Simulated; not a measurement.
## O started at a second open point in cubic perovskite SrZrO3, 41 atoms, charge +1

These are results of DFT, PBEsol, PAW, plane waves, not measurements.

Command:

```sh
dft run in.yaml --threads 8 --pin off --max-ram 118750MiB --runs-dir r --events-out ev --progress --plain --backend cuda --devices 0,
```

The input less its lattice and atoms (starting moments on atoms near the defect: 1 μB in all):

```yaml
crystal:
  symmetry: { detect: false }
kpoints:
  mp_grid: { grid: [1, 1, 1], shift: [0.25, 0.25, 0.25] }
hamiltonian:
  xc: pbesol
total_charge: 1
magnetization:
  spin_polarized: true
scf:
  occupations: { method: fermi_dirac, width: 0.01 }
relax:
  f_tol: 0.03
  max_steps: 80
  escape_saddle: false
  adjacent_minimum: "off"
output:
  forces: true
  eigenvalues: true
  populations: true
  charged_corrections: { epsilon: 30 }
```

Start:

```
Sr Zr O
1.0
     8.26000    0.00000    0.00000
     0.00000    8.26000    0.00000
     0.00000    0.00000    8.26000
Sr Zr O
8 8 25
Direct
  0.00057 0.00001 0.00053
  0.00144 0.00145 0.49734
  0.00153 0.49948 0.00186
  0.00208 0.49987 0.50140
  0.50098 0.99801 0.00085
  0.50233 0.99670 0.50002
  0.50216 0.50276 0.00014
  0.49511 0.49761 0.50375
  0.25231 0.25068 0.24835
  0.25071 0.24993 0.75164
  0.24947 0.74951 0.24974
  0.25816 0.75149 0.75394
  0.74687 0.25478 0.24977
  0.75181 0.24933 0.74932
  0.75192 0.75320 0.24450
  0.74658 0.75017 0.74971
  0.24845 0.24835 0.00057
  0.25182 0.25305 0.50299
  0.24937 0.74889 0.99785
  0.24541 0.75186 0.49740
  0.75020 0.24990 0.00129
  0.74629 0.24989 0.49909
  0.74925 0.75307 0.00231
  0.75105 0.74923 0.49552
  0.00268 0.24858 0.25090
  0.99470 0.25011 0.75103
  0.00244 0.75133 0.24838
  0.00053 0.75132 0.74952
  0.50016 0.25416 0.25052
  0.50152 0.25285 0.75200
  0.50059 0.74950 0.25563
  0.49875 0.75076 0.74891
  0.25206 0.00194 0.24780
  0.24655 0.99809 0.74903
  0.25083 0.50138 0.25016
  0.24796 0.49991 0.75219
  0.74682 0.00379 0.24798
  0.75166 0.99957 0.74912
  0.74949 0.49934 0.24670
  0.74722 0.50179 0.75087
  0.25056 0.49987 0.50019
```

Steps:

```csv
step,energy less the first (eV),largest force component (eV/Å)
start,0.000,5.977
1,-1.821,1.643
2,-2.189,0.894
3,-2.664,0.941
4,-3.121,0.645
5,-3.468,0.607
6,-3.796,1.358
7,-4.275,0.836
8,-4.653,1.684
9,-5.087,0.394
10,-5.180,0.478
11,-5.413,0.481
12,-5.539,0.248
13,-5.555,0.352
14,-5.572,0.145
15,-5.577,0.090
16,-5.580,0.033
17,-5.580,0.025
```

A structure on the way, about -2.19 eV from the start:

```
Sr Zr O
1.0
     8.26000    0.00000    0.00000
     0.00000    8.26000    0.00000
     0.00000    0.00000    8.26000
Sr Zr O
8 8 25
Cartesian
  8.1532 0.0050 0.0052
  8.2265 0.0130 4.1329
  8.2592 4.1413 0.0084
  7.9669 4.1440 4.1411
  4.2647 8.2428 8.2427
  4.2009 8.2332 4.1476
  4.1677 4.1538 8.2346
  4.4279 4.1216 4.1331
  2.0635 2.0540 2.0349
  2.0764 2.0469 6.2368
  2.0673 6.2199 2.0374
  2.0628 6.2173 6.2279
  6.1926 2.0757 2.0650
  6.2047 2.0576 6.2039
  6.1939 6.2081 2.0554
  6.2089 6.1970 6.1877
  2.0500 2.0503 0.0059
  2.0854 2.0586 4.1439
  2.0713 6.2032 8.2525
  2.0249 6.2412 4.1196
  6.1972 2.0608 0.0056
  6.1745 2.0594 4.1368
  6.1681 6.2079 0.0007
  6.2092 6.2037 4.1316
  0.0148 2.0496 2.0894
  0.0069 2.0691 6.2018
  0.0091 6.2256 2.0423
  8.2584 6.1941 6.2020
  4.1215 2.0882 2.0580
  4.1168 2.0697 6.2262
  4.1208 6.2038 2.0896
  4.1138 6.2063 6.1681
  2.0963 0.0113 2.0873
  2.0374 0.0032 6.1524
  2.0657 4.1432 1.9272
  2.0437 4.1239 6.3209
  6.1634 8.2595 2.0719
  6.1891 8.2587 6.1842
  6.2066 4.1309 2.0295
  6.1786 4.1357 6.2145
  2.0676 4.1352 4.1206
```

End:

```xyz
41
Lattice="8.2600 0.0000 0.0000 0.0000 8.2600 0.0000 0.0000 0.0000 8.2600" Properties=species:S:1:pos:R:3 pbc="T T T"
Sr    8.1570    0.1113    0.0203
Sr    0.0232    0.0184    4.1201
Sr    8.1532    4.3301    8.2507
Sr    8.2053    4.1776    4.1311
Sr    4.0573    0.1601    8.2575
Sr    4.2926    8.1258    4.1620
Sr    4.0105    4.2389    8.2489
Sr    4.4468    4.1690    4.1453
Zr    2.0356    2.1559    1.9979
Zr    2.0495    2.1231    6.2492
Zr    2.0564    6.2093    2.0782
Zr    2.0670    6.2602    6.1957
Zr    6.1835    2.1145    2.0592
Zr    6.1976    2.1115    6.2033
Zr    6.1852    6.2521    2.0460
Zr    6.1967    6.2531    6.2258
O     1.7651    1.8657    8.2532
O     2.3598    1.5406    4.1157
O     2.4420    6.3673    0.0068
O     1.6556    6.1602    4.1326
O     6.5638    2.3135    0.0008
O     5.8568    1.8736    4.1300
O     5.9174    5.8929    0.0021
O     6.4383    6.5327    4.1337
O     0.0061    1.8859    2.4001
O     0.0162    1.8825    5.8507
O     8.2420    6.4675    1.7311
O     8.2511    6.4812    6.5423
O     4.1053    2.3779    1.7581
O     4.1190    2.3883    6.4878
O     4.1178    6.0106    2.4293
O     4.1284    6.0055    5.8454
O     2.3100    0.0229    2.0057
O     2.3602    0.0314    6.2114
O     1.7831    4.1929    1.6794
O     1.8285    4.2043    6.5728
O     5.9371    0.0481    1.7880
O     5.9380    0.0479    6.4659
O     6.4149    4.1781    2.3670
O     6.4318    4.1779    5.9014
O     2.2229    2.9842    4.1342
```

The calculation finished and met its thresholds.

Time: 30 s of wall time on one NVIDIA GB300 with 8 processor threads, on a host shared with other runs; peak host memory 1.9 GiB.

Problem. How much energy did the relaxation gain, and which atom moved most?

Solution. 5.58 eV in 17 steps, from a start with small random displacements (neighbours that lie too close to an added atom are first pushed off) (the gain also holds any tilting of the ideal host); atom 41 (O) moved 1.15 Å, the median atom 0.36 Å (drift of the whole cell removed).

The moment started at 1 μB and ended at 1.0 μB; no other spin state is shown. The one k point has no symmetry partners, which can distort the end along one axis.
